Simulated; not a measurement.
## Al started on a N site in zincblende AlN, 64 atoms, charge 0

All numbers come from an electronic-structure code (PAW, plane waves, no spin–orbit coupling) at the single k point (¼, ¼, ¼) without its symmetry partners. The atoms were relaxed with PBEsol in a fixed cell; other functionals are single points on those atoms unless said otherwise. The valence top and gap of the host come from its small cell on a dense mesh, with the band extrema sought between the mesh points, lined up by the mean potential, PBEsol gap 3.19 eV, HSE06 gap 4.55 eV.

Cell: a = 8.755 Å, b = 8.755 Å, c = 8.755 Å, α = 90.00°, β = 90.00°, γ = 90.00°.

Nearest atoms after relaxation, from the placed atom (for vacancies from the middle of the vacant sites): N at 2.11 Å, Al at 2.22 Å, Al at 2.26 Å, Al at 2.27 Å, Al at 2.59 Å, N at 2.64 Å, N at 2.66 Å, Al at 2.85 Å.

Chemical potentials μ are those of reference phases of the elements at zero temperature by the same functional (the usual solids, diamond for C, grey Sn, and the molecules H2, N2, O2, F2, Cl2, Br2 and S8).

```tsv
functional	E(defect) − E(host) − Σ nμ + q·E_VBM (eV)	monopole (eV)	alignment (eV)	formation energy at E_F = VBM (eV)	moment (μB)	wall time, shared host
PBEsol	11.43	0.00	0.00	11.43	0 (no spin)	71 s on 7 threads of Neoverse-V2 (relaxation)
HSE06	12.04	0.00	0.00	12.04	0 (no spin)	100 s on 7 threads of Neoverse-V2
```

HSE06 one-electron levels near the gap (the ten most localised at most), from the host's valence top:

```csv
level (eV),spin,filling,atoms sharing it,element of the atom with most weight
-0.21,both,2.00,28.8,spread
-0.16,both,2.00,30.4,spread
-0.11,both,2.00,31.0,spread
-0.04,both,2.00,35.2,spread
0.02,both,2.00,36.2,spread
0.20,both,2.00,16.9,Al
3.15,both,2.00,9.7,Al
3.35,both,2.00,8.4,Al
```

All elements are taken at their own reference at once; growth conditions shift these energies, within the limits that competing phases set.

One k point and a cell of this size can leave errors of several tenths of an eV in such numbers.
